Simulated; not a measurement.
# AlGaN2: short molecular dynamics of a 16-atom cell, part 2 of 2

How do the atoms of AlGaN2 (ordering on wurtzite) move when started on their sites? Runs: r2SCAN, 30 steps of 2 fs under a Nosé-Hoover thermostat at 100 K; r2SCAN, 40 steps of 1 fs under a Langevin thermostat at 1700 K. The cell is a 2×2×1 supercell of the structure relaxed with r2SCAN.

Plane waves. Earlier steps stand in the parts before.

## (6) Run 2: r2SCAN

File input.yaml:

```yaml
crystal:
  lattice:
    - [6.2868504529, 0.0, 0.0]
    - [-3.1434252264, 5.444572202, 0.0]
    - [0.0, 0.0, 5.0929780183]
  atoms:
    - { symbol: Al, position: [0.1666666667, 0.3333333333, -0.0027286698] }
    - { symbol: Ga, position: [0.3333333333, 0.1666666667, 0.4992736221] }
    - { symbol: "N", position: [0.1666666667, 0.3333333333, 0.3690348426] }
    - { symbol: "N", position: [0.3333333333, 0.1666666667, 0.8844202052] }
    - { symbol: Al, position: [0.1666666667, 0.8333333333, -0.0027286698] }
    - { symbol: Ga, position: [0.3333333333, 0.6666666667, 0.4992736221] }
    - { symbol: "N", position: [0.1666666667, 0.8333333333, 0.3690348426] }
    - { symbol: "N", position: [0.3333333333, 0.6666666667, 0.8844202052] }
    - { symbol: Al, position: [0.6666666667, 0.3333333333, -0.0027286698] }
    - { symbol: Ga, position: [0.8333333333, 0.1666666667, 0.4992736221] }
    - { symbol: "N", position: [0.6666666667, 0.3333333333, 0.3690348426] }
    - { symbol: "N", position: [0.8333333333, 0.1666666667, 0.8844202052] }
    - { symbol: Al, position: [0.6666666667, 0.8333333333, -0.0027286698] }
    - { symbol: Ga, position: [0.8333333333, 0.6666666667, 0.4992736221] }
    - { symbol: "N", position: [0.6666666667, 0.8333333333, 0.3690348426] }
    - { symbol: "N", position: [0.8333333333, 0.6666666667, 0.8844202052] }
kpoints:
  mp_grid: { grid: [3, 3, 4] }
hamiltonian:
  xc: r2scan
scf:
  occupations: { method: fermi_dirac, width: 0.146 }
md:
  ensemble: nvt_langevin
  temperature: 1700
  timestep: 1.0
  n_steps: 40
  initial_velocities: maxwell_boltzmann
  seed: 5659
```

Started as:

```
$ dft run input.yaml --threads 4 --pin off --max-ram 3686MiB --backend cpu --events-out ev --progress --plain --runs-dir out
```

Output:

```text
Warning: md: disabling space-group detection — thermal motion breaks the input geometry's symmetry, so no spatial operation reduces the k-mesh or symmetrises the density; time reversal is kept, so that k and −k are solved as one point where they differ and the mesh holds both, and exact exchange and, on two spinor components, a DFT+U term hold to it where the run has them: on two components no moment then forms, and a state that bears one, which a typed moment (crystal.atoms[].spin; refused beside efield: under a hybrid functional) reaches, can lie lower, under hf by electronvolts; crystal.symmetry.detect: false (a key that needs symmetry detection or time reversal refuses this as the deck is read) with time_reversal: false beside it drops time reversal too
Warning: RAYON_NUM_THREADS=4 ignored (pool sized by the plan → 4); use --threads N
band count auto-derived: 69 (N_el = 104.0; filled up to band 52; 68 by the electrons, moments and atoms)
Engine: dft, aarch64-unknown-linux-gnu
Pseudopotentials: kind: paw
Pseudopotential: Al, paw, valence charge 3, recommended cutoff 500 eV (meta_gga), Al.paw
Pseudopotential: Ga, paw, valence charge 13, recommended cutoff 500 eV (meta_gga), Ga.paw
Pseudopotential: N, paw, valence charge 5, recommended cutoff 500 eV (meta_gga), N.paw
Functional definition: r2SCAN
  parameter k0 = 0.174
  parameter k1 = 0.065
  parameter a1 = 4.9479
  exchange = r2scan_x(k0 = k0, k1 = k1, a1 = a1)
  correlation = r2scan_c
Crystal: 16 atoms, lattice volume = 174.329 Å³
Basis set: ecut = 500 eV, 4447 PW (Γ), exchange–correlation on 192×192×160 points (64 copies of the dense FFT grid, shifted against one another)
Bands: 69, of which v1, the nominal top of the filled ones, is band 52 counted from 1 (51 counted from 0)
Symmetry: 1 space group operations
k-points: 19 of 36 (time reversal used)
Non-local potential: Al, projectors of the file, l = 0: 2, l = 1: 2, l = 2: 1
Non-local potential: Ga, projectors of the file, l = 0: 2, l = 1: 2, l = 2: 3, l = 3: 1
Non-local potential: N, projectors of the file, l = 0: 2, l = 1: 2, l = 2: 1
PAW form: soft (Blöchl's): semilocal exchange-correlation on the pseudo side does not see the compensation charge
PAW frozen core: Al, regenerated for the run's functional (the file was generated under x = pbe(κ = 0.804, μ = 0.2195149727645171), c = pbe(β = 0.06672455060314922))
PAW frozen core: Ga, regenerated for the run's functional (the file was generated under x = pbe(κ = 0.804, μ = 0.2195149727645171), c = pbe(β = 0.06672455060314922))
PAW frozen core: N, regenerated for the run's functional (the file was generated under x = pbe(κ = 0.804, μ = 0.2195149727645171), c = pbe(β = 0.06672455060314922))
PAW one-centre angular grid: Al, 302 points (default); XC on 160 Gauss nodes
PAW one-centre angular grid: Ga, 590 points (default); XC on 160 Gauss nodes
PAW one-centre angular grid: N, 302 points (default); XC on 160 Gauss nodes
Initial density: superposition of atomic densities (neutral atoms: chi_scale 0, normalization atom), corrected by the library's trained network
Initial wavefunctions: pseudopotential atomic-orbital guess
Functional: x = r2scan, c = r2scan; τ floored in thin density (d = 2e-4 eV/Å³)
SCF iter   1: F=—  HF=-20418.957723 eV  |F-HF|=—  |Δ(HF+E_count)|=         —  Δρ=9.97e-3  dr2=1.06e-1  dr2_τ=9.97e-1  ethr=1.77e-3  ⟨swp⟩=6.9  Hψ=5828  notcnv=0  defer=6
preconditioner: auto → Resta (q_TF=auto, 2.503 Å⁻¹)  ε∞=3.9  [insulator: Δε(μ)=3.365 eV  Ē_g=16.926 eV  σ=0.146 eV  W_gap=1.00  n_scr=46 (ndim 8)  ℏωp=28.7 eV  f_vac=0.000  D(μ)=0.00/eV (n_scr^D=0)  ε∞_Penn≈3.9]
SCF iter   2: F=—  HF=-20419.362368 eV  |F-HF|=—  |Δ(HF+E_count)|=   4.05e-1  Δρ=5.38e-3  dr2=4.07e-2  dr2_τ=8.02e-4  ethr=1.02e-4  ⟨swp⟩=2.0  Hψ=2657  notcnv=0  defer=174
SCF iter   3: F=—  HF=-20419.356627 eV  |F-HF|=—  |Δ(HF+E_count)|=   5.74e-3  Δρ=3.11e-3  dr2=9.52e-3  dr2_τ=5.02e-4  ethr=3.91e-5  ⟨swp⟩=2.8  Hψ=2322  notcnv=0  defer=174
SCF iter   4: F=—  HF=-20419.355343 eV  |F-HF|=—  |Δ(HF+E_count)|=   1.28e-3  Δρ=3.54e-4  dr2=2.92e-4  dr2_τ=8.95e-5  ethr=9.15e-6  ⟨swp⟩=2.0  Hψ=2125  notcnv=0  defer=174
SCF iter   5: F=—  HF=-20419.355351 eV  |F-HF|=—  |Δ(HF+E_count)|=   7.81e-6  Δρ=1.87e-4  dr2=4.62e-5  dr2_τ=5.53e-6  ethr=2.80e-7  ⟨swp⟩=2.0  Hψ=2114  notcnv=0  defer=174
SCF iter   6: F=—  HF=-20419.355354 eV  |F-HF|=—  |Δ(HF+E_count)|=   2.64e-6  Δρ=8.18e-5  dr2=1.39e-5  dr2_τ=1.98e-6  ethr=4.44e-8  ⟨swp⟩=2.0  Hψ=2089  notcnv=0  defer=174
SCF iter   7: F=—  HF=-20419.355281 eV  |F-HF|=—  |Δ(HF+E_count)|=   7.23e-5  Δρ=1.99e-5  dr2=7.58e-7  dr2_τ=6.40e-8  ethr=1.34e-8  ⟨swp⟩=2.0  Hψ=1692  notcnv=0  defer=174
SCF iter   8: F=—  HF=-20419.355281 eV  |F-HF|=—  |Δ(HF+E_count)|=  5.02e-10  Δρ=7.66e-6  dr2=1.20e-7  dr2_τ=7.28e-9  ethr=7.28e-10  ⟨swp⟩=2.0  Hψ=2065  notcnv=0  defer=174
SCF iter   9: F=-20419.355281 eV  HF=-20419.355281 eV  |F-HF|=1.17e-9  |Δ(HF+E_count)|=   1.76e-8  Δρ=1.49e-6  dr2=4.86e-9  dr2_τ=7.33e-11  ethr=1.54e-11  ⟨swp⟩=2.8  Hψ=4313  notcnv=0
SCF 1 converged in 9 iterations: F = -20419.355281 eV  dr2 = 4.86e-9
md step     0: t =     0.00 fs  T =  1593.8 K  F+E_penalty+E_count = -20419.35528134 eV  E_kin = 3.296130 eV  (9 SCF iters)
[... from here on, the SCF cycles and remarks between the steps are left out, and one step in 2 is shown ...]
md step     1: t =     1.00 fs  T =  1692.3 K  F+E_penalty+E_count = -20419.32218272 eV  E_kin = 3.500017 eV  (8 SCF iters)
md step     3: t =     3.00 fs  T =  1569.0 K  F+E_penalty+E_count = -20419.05094633 eV  E_kin = 3.244869 eV  (8 SCF iters)
md step     5: t =     5.00 fs  T =  1339.6 K  F+E_penalty+E_count = -20418.52673770 eV  E_kin = 2.770542 eV  (6 SCF iters)
md step     7: t =     7.00 fs  T =  1130.5 K  F+E_penalty+E_count = -20417.86571093 eV  E_kin = 2.337995 eV  (6 SCF iters)
md step     9: t =     9.00 fs  T =   897.0 K  F+E_penalty+E_count = -20417.24172429 eV  E_kin = 1.855143 eV  (6 SCF iters)
md step    11: t =    11.00 fs  T =   621.3 K  F+E_penalty+E_count = -20416.79490082 eV  E_kin = 1.285010 eV  (6 SCF iters)
md step    13: t =    13.00 fs  T =   590.9 K  F+E_penalty+E_count = -20416.66532769 eV  E_kin = 1.222158 eV  (6 SCF iters)
md step    15: t =    15.00 fs  T =   586.8 K  F+E_penalty+E_count = -20416.81009846 eV  E_kin = 1.213673 eV  (6 SCF iters)
md step    17: t =    17.00 fs  T =   786.9 K  F+E_penalty+E_count = -20417.03925055 eV  E_kin = 1.627435 eV  (6 SCF iters)
md step    19: t =    19.00 fs  T =   874.5 K  F+E_penalty+E_count = -20417.27057111 eV  E_kin = 1.808627 eV  (6 SCF iters)
md step    21: t =    21.00 fs  T =   959.5 K  F+E_penalty+E_count = -20417.42743280 eV  E_kin = 1.984343 eV  (6 SCF iters)
md step    23: t =    23.00 fs  T =  1032.3 K  F+E_penalty+E_count = -20417.52456466 eV  E_kin = 2.134948 eV  (6 SCF iters)
md step    25: t =    25.00 fs  T =   911.1 K  F+E_penalty+E_count = -20417.56014024 eV  E_kin = 1.884270 eV  (6 SCF iters)
Step cancelled. What follows is not a result of the run: it is the report of the last solve that finished, which converged after 6 SCF iterations.
Free energy (F): -20417.560140 eV
Harris-Foulkes:  -20417.560140 eV  (|F-HF|=2.09e-9)
Internal energy: -20417.560126 eV  (E = F + TS)
E sigma→0 (E₀):  -20417.560133 eV
Entropy (-TS):   -0.000014 eV (-0.001 meV/atom)
Fermi energy:    10.178377 eV
--- Per-component energies (eV) ---
  E_band       = -46.834146
  E_kinetic    = 1631.504276
  E_local      = -10257.514072  (includes V_loc(G=0)·N_el)
  E_nonlocal   = 2123.551607
  E_hartree    = 4676.368498
  E_xc         = -882.823637
  E_vxc        = -1051.706988  (∫ρ·V_xc dr)
  E_paw        = -10958.622370  (= ΣΔE_a)
  E_vpaw       = -1902.453040  (= ΣTr[D̂ρ^β])
  E_aug_tail   = -0.000024  (compensation charges beyond the density's cutoff)
  E_vtau       = 57.046997  (kinetic-family band-sum trace: ∫τ·v_τ [+ j·A + Jᵃ·Aᵃ] dr)
  E_ewald      = -6746.935176
  E_core_change = -3.089228  (= ΣΔE_core)
  E_smearing   = -0.000014  (= −TS)
  E_closure    = -0.000000  (closes the sum)
  Σ components = -20417.560140   (vs F -20417.560140, Δ=0.00e0)
--- Forces (eV/Å), atoms counted from 1 ---
  atom   1  Al    -2.28111337    -1.15679144    -2.14731183
  atom   2  Ga     1.22424052    -0.44364686    -2.00140000
  atom   3  N     -0.47179811     0.59461598     0.94431503
  atom   4  N      0.53952722    -1.19238052     0.44641447
  atom   5  Al     0.04777276     1.78683689     1.83888603
  atom   6  Ga     1.20323671     0.80831086     0.22143362
  atom   7  N      0.87719017     0.59568847    -0.93543056
  atom   8  N     -0.06650114     0.50552283     0.29092280
  atom   9  Al     1.23661357     0.57850210    -0.54176767
  atom  10  Ga    -1.86375661     0.12661648     0.97401378
  atom  11  N     -0.26006323    -0.88718740     1.45643687
  atom  12  N      1.70034007    -0.72119757     0.85179959
  atom  13  Al     0.63801580    -0.81122758     0.38408680
  atom  14  Ga    -1.69022047    -1.32247886    -1.37333739
  atom  15  N      0.12442357     1.22821046     0.00487935
  atom  16  N     -0.95789877     0.31061516    -0.41389976
  max |Σ_I F_I| component: 4.11e-5 eV/Å
End of that report.
Error: SIGTERM received: cancelled by the caller after 25 completed MD steps
```

Run time: 7.6 min. Hardware: 4 threads of Arm Neoverse N1, shared host.

## (7) The trajectory

The run was stopped at its time limit after 25 steps, short of the number asked for. What follows covers the steps that were done.

The trajectory, step by step (energies from step 0); msd is the mean square displacement from the start, the centre of mass held:

| time (fs) | T (K) | potential energy change (meV/atom) | msd Al (Å²) | msd N (Å²) | msd Ga (Å²) |
| --- | --- | --- | --- | --- | --- |
| 0.0 | 1594 | 0.0 | 0.000 | 0.000 | 0.000 |
| 1.0 | 1692 | 2.1 | 0.000 | 0.000 | 0.000 |
| 2.0 | 1655 | 8.5 | 0.001 | 0.001 | 0.000 |
| 3.0 | 1569 | 19.0 | 0.001 | 0.003 | 0.000 |
| 4.0 | 1571 | 33.7 | 0.002 | 0.005 | 0.001 |
| 5.0 | 1340 | 51.8 | 0.004 | 0.007 | 0.001 |
| 6.0 | 1282 | 71.9 | 0.005 | 0.010 | 0.002 |
| 7.0 | 1130 | 93.1 | 0.007 | 0.013 | 0.003 |
| 8.0 | 989 | 113.4 | 0.008 | 0.015 | 0.003 |
| 9.0 | 897 | 132.1 | 0.010 | 0.018 | 0.004 |
| 10.0 | 696 | 148.2 | 0.012 | 0.020 | 0.005 |
| 11.0 | 621 | 160.0 | 0.013 | 0.021 | 0.006 |
| 12.0 | 631 | 166.6 | 0.015 | 0.022 | 0.007 |
| 13.0 | 591 | 168.1 | 0.017 | 0.023 | 0.008 |
| 14.0 | 567 | 165.1 | 0.018 | 0.022 | 0.009 |
| 15.0 | 587 | 159.1 | 0.020 | 0.021 | 0.010 |
| 16.0 | 682 | 152.0 | 0.021 | 0.020 | 0.011 |
| 17.0 | 787 | 144.8 | 0.022 | 0.019 | 0.012 |
| 18.0 | 858 | 137.3 | 0.023 | 0.018 | 0.013 |
| 19.0 | 875 | 130.3 | 0.025 | 0.016 | 0.014 |
| 20.0 | 959 | 124.6 | 0.025 | 0.015 | 0.016 |
| 21.0 | 959 | 120.5 | 0.026 | 0.014 | 0.017 |
| 22.0 | 946 | 117.2 | 0.026 | 0.013 | 0.018 |
| 23.0 | 1032 | 114.4 | 0.026 | 0.013 | 0.019 |
| 24.0 | 945 | 112.7 | 0.026 | 0.013 | 0.020 |
| 25.0 | 911 | 112.2 | 0.026 | 0.012 | 0.021 |

time (fs), T (K) and a bar:
```
      0.0       1594 ###########################
      1.0       1692 ##############################
      2.0       1655 #############################
      3.0       1569 ###########################
      4.0       1571 ###########################
      5.0       1340 #####################
      7.0       1130 ###############
      8.0        989 ###########
      9.0        897 #########
     10.0        696 ###
     11.0        621 #
     12.0        631 ##
     13.0        591 #
     14.0        567 
     15.0        587 #
     16.0        682 ###
     17.0        787 ######
     18.0        858 ########
     20.0        959 ##########
     21.0        959 ##########
     22.0        946 ##########
     23.0       1032 ############
     24.0        945 ##########
     25.0        911 #########
```

## (8) Positions and forces

Positions (Å) and forces (eV/Å):

```xyz
16
Lattice="6.287 0.000 0.000 -3.143 5.445 0.000 0.000 0.000 5.093" Properties=species:S:1:pos:R:3:forces:R:3 pbc="T T T" time_fs=4.0 T=1571 dE=0.5399
Al    0.027    1.853    0.021   -0.518   -0.669   -0.543
Ga    1.579    0.925    2.565    0.243   -0.259   -0.507
N    -0.034    1.796    1.916    0.883    0.208   -0.744
N     1.594    0.930    4.499   -0.774   -0.491    0.137
Al   -1.544    4.501   -0.005   -1.366    0.978   -1.195
Ga   -0.017    3.610    2.533   -0.541    0.367    0.286
N    -1.551    4.572    1.776   -0.342   -0.217    2.677
N    -0.053    3.643    4.520    1.451   -0.359   -0.632
Al    3.141    1.774   -0.017   -0.137    1.414    0.100
Ga    4.733    0.901    2.514   -1.128   -0.527    0.118
N     3.149    1.862    1.875    0.032   -0.967   -0.225
N     4.665    0.956    4.439    1.304   -0.772    1.103
Al    1.552    4.578   -0.029    0.314   -0.463    0.041
Ga    3.141    3.629    2.564    0.549    0.411   -0.558
N     1.548    4.462    1.899    0.281    1.268   -0.685
N     3.143    3.640    4.475   -0.249    0.077    0.628
16
Lattice="6.287 0.000 0.000 -3.143 5.445 0.000 0.000 0.000 5.093" Properties=species:S:1:pos:R:3:forces:R:3 pbc="T T T" time_fs=8.0 T=989 dE=1.8138
Al    0.058    1.885    0.054   -0.964   -1.060   -1.126
Ga    1.586    0.945    2.583    0.443   -0.377   -1.055
N    -0.072    1.782    1.925    2.136    0.548   -1.054
N     1.602    0.956    4.496   -1.304   -0.918    0.101
Al   -1.524    4.470   -0.001   -2.699    1.594   -2.944
Ga   -0.033    3.592    2.521   -0.915    0.659    0.503
N    -1.536    4.597    1.688   -0.439    0.030    5.741
N    -0.089    3.645    4.528    2.768   -0.661   -1.282
Al    3.132    1.752   -0.014   -0.136    2.344    0.179
Ga    4.748    0.890    2.482   -2.265   -0.917    0.546
N     3.172    1.912    1.863   -0.323   -1.909   -0.347
N     4.615    1.005    4.387    2.316   -1.640    1.640
Al    1.534    4.613   -0.038    0.534   -0.736   -0.150
Ga    3.143    3.635    2.582    0.697    0.679   -1.290
N     1.529    4.415    1.905    0.548    1.903   -1.089
N     3.141    3.639    4.435   -0.397    0.463    1.626
16
Lattice="6.287 0.000 0.000 -3.143 5.445 0.000 0.000 0.000 5.093" Properties=species:S:1:pos:R:3:forces:R:3 pbc="T T T" time_fs=12.0 T=631 dE=2.6657
Al    0.088    1.908    0.086   -1.203   -1.243   -1.833
Ga    1.593    0.962    2.599    0.521   -0.459   -1.500
N    -0.080    1.779    1.911    2.405    0.457   -0.633
N     1.594    0.971    4.491   -1.319   -1.158    0.210
Al   -1.514    4.445   -0.019   -3.593    1.994   -2.866
Ga   -0.047    3.576    2.511   -1.042    0.893    0.688
N    -1.539    4.602    1.658   -0.412    0.219    6.395
N    -0.096    3.642    4.534    3.405   -0.809   -1.701
Al    3.123    1.747   -0.010   -0.289    2.664    0.159
Ga    4.755    0.870    2.451   -2.623   -0.807    0.896
N     3.186    1.934    1.851   -0.507   -2.198   -0.293
N     4.579    1.042    4.353    2.917   -2.271    1.724
Al    1.513    4.641   -0.042    0.762   -0.897   -0.296
Ga    3.156    3.643    2.596    0.527    0.619   -2.045
N     1.512    4.393    1.910    0.859    2.098   -1.329
N     3.131    3.625    4.410   -0.408    0.898    2.423
16
Lattice="6.287 0.000 0.000 -3.143 5.445 0.000 0.000 0.000 5.093" Properties=species:S:1:pos:R:3:forces:R:3 pbc="T T T" time_fs=17.0 T=787 dE=2.3160
Al    0.129    1.937    0.099   -1.645   -1.459   -2.154
Ga    1.601    0.972    2.617    0.650   -0.493   -1.785
N    -0.037    1.784    1.886    1.478    0.010    0.129
N     1.562    0.976    4.499   -0.712   -1.434    0.128
Al   -1.525    4.430   -0.066   -3.022    2.082   -0.222
Ga   -0.066    3.564    2.498   -0.469    1.107    0.704
N    -1.551    4.588    1.714   -0.264    0.169    3.417
N    -0.068    3.631    4.510    2.508   -0.126   -1.282
Al    3.096    1.758   -0.012    0.288    2.286   -0.064
Ga    4.767    0.851    2.420   -2.311   -0.282    0.926
N     3.186    1.920    1.831   -0.447   -1.677    0.318
N     4.561    1.050    4.331    2.666   -2.193    1.688
Al    1.502    4.661   -0.061    0.931   -0.854   -0.163
Ga    3.174    3.661    2.605    0.177   -0.025   -2.196
N     1.515    4.388    1.897    0.726    1.926   -1.237
N     3.129    3.620    4.433   -0.555    0.961    1.792
16
Lattice="6.287 0.000 0.000 -3.143 5.445 0.000 0.000 0.000 5.093" Properties=species:S:1:pos:R:3:forces:R:3 pbc="T T T" time_fs=21.0 T=959 dE=1.9278
Al    0.153    1.940    0.097   -2.030   -1.285   -2.249
Ga    1.608    0.972    2.635    0.952   -0.458   -1.993
N     0.022    1.766    1.866    0.462    0.163    0.674
N     1.537    0.964    4.501   -0.031   -1.487    0.286
Al   -1.549    4.425   -0.101   -1.573    1.940    1.365
Ga   -0.082    3.555    2.492    0.398    1.044    0.536
N    -1.570    4.572    1.805    0.153    0.307    0.823
N    -0.028    3.625    4.480    1.220    0.329   -0.580
Al    3.073    1.781   -0.010    0.765    1.632   -0.352
Ga    4.782    0.841    2.399   -2.103    0.036    1.006
N     3.192    1.911    1.813   -0.385   -1.352    1.001
N     4.559    1.037    4.342    2.349   -1.745    1.235
Al    1.508    4.672   -0.079    0.874   -0.839    0.033
Ga    3.197    3.679    2.610   -0.587   -0.603   -1.869
N     1.526    4.396    1.859    0.461    1.545   -0.646
N     3.139    3.625    4.470   -0.923    0.772    0.732
16
Lattice="6.287 0.000 0.000 -3.143 5.445 0.000 0.000 0.000 5.093" Properties=species:S:1:pos:R:3:forces:R:3 pbc="T T T" time_fs=25.0 T=911 dE=1.7951
Al    0.163    1.932    0.078   -2.281   -1.157   -2.147
Ga    1.617    0.967    2.646    1.224   -0.444   -2.001
N     0.079    1.740    1.844   -0.472    0.595    0.944
N     1.525    0.933    4.503    0.540   -1.192    0.446
Al   -1.580    4.425   -0.117    0.048    1.787    1.839
Ga   -0.090    3.546    2.485    1.203    0.808    0.221
N    -1.588    4.559    1.900    0.877    0.596   -0.935
N     0.016    3.619    4.438   -0.067    0.506    0.291
Al    3.057    1.815   -0.010    1.237    0.579   -0.542
Ga    4.797    0.832    2.385   -1.864    0.127    0.974
N     3.200    1.887    1.807   -0.260   -0.887    1.456
N     4.585    1.004    4.361    1.700   -0.721    0.852
Al    1.522    4.669   -0.103    0.638   -0.811    0.384
Ga    3.222    3.692    2.614   -1.690   -1.322   -1.373
N     1.547    4.399    1.816    0.124    1.228    0.005
N     3.129    3.641    4.518   -0.958    0.311   -0.414
```

## (9) Results

The summary covers parts 1 to 2.

| quantity | value |
| --- | --- |
| run 1: length | 30 steps of 2 fs |
| run 1: temperature, first and last step | 100 and 52 K |
| run 1: temperature, second half | mean 48 K, from 28 to 65 K |
| run 1: potential energy, second half | +7 meV/atom from this run's first step |
| run 1: largest change of the conserved energy | 0.11 meV/atom |
| run 1: mean square displacement, second half | Ga 0.001, Al 0.001, N 0.001 Å² |
| run 2: length | 25 steps of 1 fs, cut short |
| run 2: temperature, first and last step | 1594 and 911 K |
| run 2: temperature, second half | mean 823 K, from 567 to 1032 K |
| run 2: potential energy, second half | +135 meV/atom from this run's first step |
| run 2: mean square displacement, second half | Al 0.023, N 0.017, Ga 0.015 Å² |

**Reading.** Run 1: Against a set 100 K the second half averages 48 K with a spread of 13 K (in equilibrium 16 atoms would scatter by about 21 K, over a far longer run); 7 meV/atom has gone into potential energy, and a thermostat that acts over some 100 fs has not made it up in 60 fs. The conserved energy strays from its start by at most 0.11 meV/atom, 1.7 % of the mean kinetic energy, so a step of 2 fs is short enough over this time. No atom gets farther than 0.07 Å from its start, with the drift of the whole removed, against a typical distance of 1.9 Å between sites at the start. Run 2: Against a set 1700 K the second half averages 823 K, going from 591 to 911 K over that half; 135 meV/atom has gone into potential energy, and a thermostat that acts over some 100 fs has not made it up in 25 fs. No atom gets farther than 0.26 Å from its start, with the drift of the whole removed, against a typical distance of 1.9 Å between sites at the start. Averages from a run of 60 fs with 16 atoms are rough.
